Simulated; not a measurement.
Method: DFT PBE, scalar-relativistic, plane waves, PAW. Settings: cutoff 420 eV, Γ-centred meshes spaced at most about 0.3 Å⁻¹, and about 0.25 Å⁻¹ or finer for metals (2π included), Gaussian smearing. No spin polarisation.

All energies are static (0 K, no zero-point motion).

Question: Order these relaxed structures of Sn₂GeSe₂ by energy, lowest first, with the energy over the lowest of them.
A. Space group I4/mmm (No. 139), tetragonal, a = 5.698 Å, c = 8.599 Å. Around Sn lie 1 Ge at 2.79 Å, 4 Se at 2.92 Å and 1 Sn at 3.02 Å; Ge has 2 Sn at 2.79 Å; Se has 4 Sn at 2.92 Å.
B. Space group P-6m2 (No. 187), hexagonal, a = 4.986 Å, c = 6.153 Å. Sn has 2 Sn at 3.02–3.14 Å, 6 Se at 3.25–3.28 Å and 3 Ge at 3.28 Å; Ge is surrounded by 3 Se at 2.88 Å, 2 Se at 3.08 Å and 6 Sn at 3.28 Å; Se on its first site is surrounded by 2 Ge at 3.08 Å and 6 Sn at 3.25 Å; Se on its second site has 3 Ge at 2.88 Å and 6 Sn at 3.28 Å.
C. Space group P-3m1 (No. 164), trigonal, a = 3.908 Å, c = 9.677 Å. Around Sn lie 3 Se at 2.97 Å and 3 Sn at 3.32 Å; around Ge lie 6 Se at 2.81 Å; around Se lie 3 Ge at 2.81 Å and 3 Sn at 2.97 Å.

Answer: C (0 meV/atom), B (154 meV/atom), A (191 meV/atom). Counting Ge or Se atoms around Sn (for each partner element, those within 1.25 times its shortest distance or 1.15 times the sum of covalent radii, where it is the nearest in units of that sum or under 1.3; the shortest distance is added where it is long for a bond): C has Sn 3; B has Sn 9 from 3.2 Å; A has Sn 5. All come from invented guesses.

Cells relaxed within their symmetry can be saddle points. Some structure types and database cells were kept out of the candidates from the start, so a known form may be missing.
